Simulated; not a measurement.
Theory: DFT PBE, scalar-relativistic, plane waves, PAW. All cells share a 420 eV cutoff and Γ-centred k meshes spaced at most about 0.3 Å⁻¹ (about 0.25 or finer for metals, 2π included). No spin polarisation.

Each guess is relaxed in cell and atoms at zero pressure, on a coarse mesh first where it starts far from rest and then on a converged one. The steps can't lower the symmetry of the start, but it can rise. Energies are static (0 K, no zero-point motion).

Two unrelaxed guesses for Li4BeP2:

A.

```
CELL_PARAMETERS angstrom
4.31724 0.00000 0.00000
-2.15862 3.73884 0.00000
0.00000 0.00000 6.15439
ATOMIC_POSITIONS crystal
Li 0.50000 0.00000 0.50000
Li 0.00000 0.50000 0.50000
Li 0.50000 0.50000 0.50000
Li 0.00000 0.00000 0.00000
Be 0.00000 0.00000 0.50000
P 0.33333 0.66667 0.00000
P 0.66667 0.33333 0.00000
```

B.

```
CELL_PARAMETERS angstrom
-3.03911 3.03911 2.41991
3.03911 -3.03911 2.41991
3.03911 3.03911 -2.41991
ATOMIC_POSITIONS crystal
Li 0.30582 0.30582 0.61163
Li 0.69418 0.69418 0.38837
Li 0.30582 0.69418 0.00000
Li 0.69418 0.30582 0.00000
Be 0.00000 0.00000 0.00000
P 0.75000 0.25000 0.50000
P 0.25000 0.75000 0.50000
```

Task: Which guess leads to the lower structure, and by how much?

Result: B ends lower, by 175 meV/atom. A: P6/mmm at 14.2 Å³/atom → P6/mmm at 14.0 Å³/atom; B: I4/mmm at 12.8 Å³/atom → I4/mmm at 14.1 Å³/atom. Counting Be or Li atoms around P (for each partner element, those within 1.25 times its shortest distance or 1.15 times the sum of covalent radii, where it is the nearest in units of that sum or under 1.3; a plus sign parts groups by distance over the sum of covalent radii), the end of A has P 6+3 and the end of B has P 8. End of A. Conventional cell: a = 5.123 Å, c = 4.319 Å. Around Li on a site of symmetry mmm lie 4 Li at 2.56 Å, 2 Be at 2.56 Å, 4 P at 2.62 Å and 4 Li at 3.35 Å; around Be lie 2 Li at 2.16 Å and 6 Li at 2.56 Å; around P lie 6 Li at 2.62 Å, 3 P at 2.96 Å and 3 Li at 2.96 Å; 1 more site not described. End of B. Conventional cell: a = 6.285 Å, c = 4.991 Å. Li is surrounded by 4 P at 2.58 Å, 1 Be at 2.60 Å and 4 Li at 2.61 Å; Be is surrounded by 4 Li at 2.60 Å; P is surrounded by 2 P at 2.50 Å and 8 Li at 2.58 Å.

Ends held by symmetry can be saddle points.
